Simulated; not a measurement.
**Energy ranking of Sn₂Te₃Pt structures**

Computed with an electronic-structure code, DFT PBE, scalar-relativistic, plane waves, PAW. All cells share a 420 eV cutoff and Γ-centred k meshes spaced at most about 0.3 Å⁻¹ (about 0.25 or finer for metals, 2π included). No spin polarisation.

Energies over the elements count from the elements' standard structures at the same level, with no fitted energy shifts. The references include grey tin.

These are static total energies at zero pressure. Only the structures computed here compete, so a lower one can exist. Spin–orbit coupling, which can matter for Pt and Te, is left out. The reference form of Te is held partly by dispersion forces, which this level lacks.

Invented guesses were relaxed alike, and ends that match in structure were merged. ΔE counts from the first row. Coordination counts Te atoms around Pt and Sn (those within 1.25 times the shortest such distance or 1.15 times the sum of covalent radii; the shortest distance is added where it is long for a bond). The ends were matched against large subsets of the Crystallography Open Database and the Materials Project, so a missing match doesn't prove that a structure is unreported.

```csv
#,reached from,type and space group,atoms,Å³/atom,coordination,ΔE (meV/atom),gap on mesh (eV),in databases
1,Er2Al3Co type (R-3m),R-3m (No. 166),6,29.8,"Sn 3, Pt 6",0,0.00,no match
2,Li3Tl2Cd type (P4/mmm),P4/mmm (No. 123),6,25.9,"Sn 8 from 3.3 Å, Pt 8",107,0.00,no match
3,random cell,P4/mmm (No. 123),6,32.2,"Sn 2, Pt 2",197,0.00,no match
4,LaAl2Ag3 type (P6/mmm),P6/mmm (No. 191),6,30.7,"Sn 6 from 3.6 Å, Pt 12 from 4.3 Å",481,0.00,no match
```

The lowest: Space group R-3m (No. 166), trigonal, a = 7.684 Å, c = 10.482 Å. Sn is surrounded by 3 Te at 2.96 Å and 1 Sn at 3.06 Å; Te has 2 Pt at 2.82 Å and 2 Sn at 2.96 Å; Pt is surrounded by 6 Te at 2.82 Å. Its energy over the elements is 0.00 eV/atom. The formation energy is too near zero to say whether this cell lies below the elements. An observed structure of this formula, if there is one, may be missing.

```xyz
6
Lattice="3.8420 2.2182 3.4939 -3.8420 2.2182 3.4939 0.0000 -4.4364 3.4939" Properties=species:S:1:pos:R:3 pbc="T T T"
Sn    0.0000    0.0000    6.7704
Sn    0.0000    0.0000    3.7112
Te   -1.9210    1.1091    1.7469
Te    1.9210    1.1091    1.7469
Te    0.0000   -2.2182    1.7469
Pt    0.0000    0.0000    0.0000
```

The second: Space group P4/mmm (No. 123), tetragonal, a = 3.670 Å, c = 11.530 Å. Around Sn lie 8 Te at 3.30–3.41 Å, 4 Sn at 3.67 Å, 1 Pt at 3.73 Å and 1 Sn at 4.07 Å; Te on a site of symmetry 4mm has 4 Pt at 3.01 Å, 1 Te at 3.04 Å, 4 Sn at 3.41 Å, 4 Te at 3.67 Å and 1 Te at 4.24 Å; Te on a site of symmetry 4/mmm has 8 Sn at 3.30 Å, 4 Te at 3.67 Å and 2 Te at 4.24 Å; Pt has 8 Te at 3.01 Å, 4 Pt at 3.67 Å and 2 Sn at 3.73 Å. Counting Te atoms around Pt and Sn, the first has Sn 3, Pt 6 and the second has Sn 8 from 3.3 Å, Pt 8. Cells relaxed within their symmetry can be saddle points.

```xyz
6
Lattice="3.6705 0.0000 0.0000 0.0000 3.6705 0.0000 0.0000 0.0000 11.5296" Properties=species:S:1:pos:R:3 pbc="T T T"
Sn    1.8352    1.8352    3.7292
Sn    1.8352    1.8352    7.8004
Te    0.0000    0.0000   10.0076
Te    0.0000    0.0000    1.5220
Te    0.0000    0.0000    5.7648
Pt    1.8352    1.8352    0.0000
```

Some types were kept out of the candidates beforehand, so the set may lack a known form.
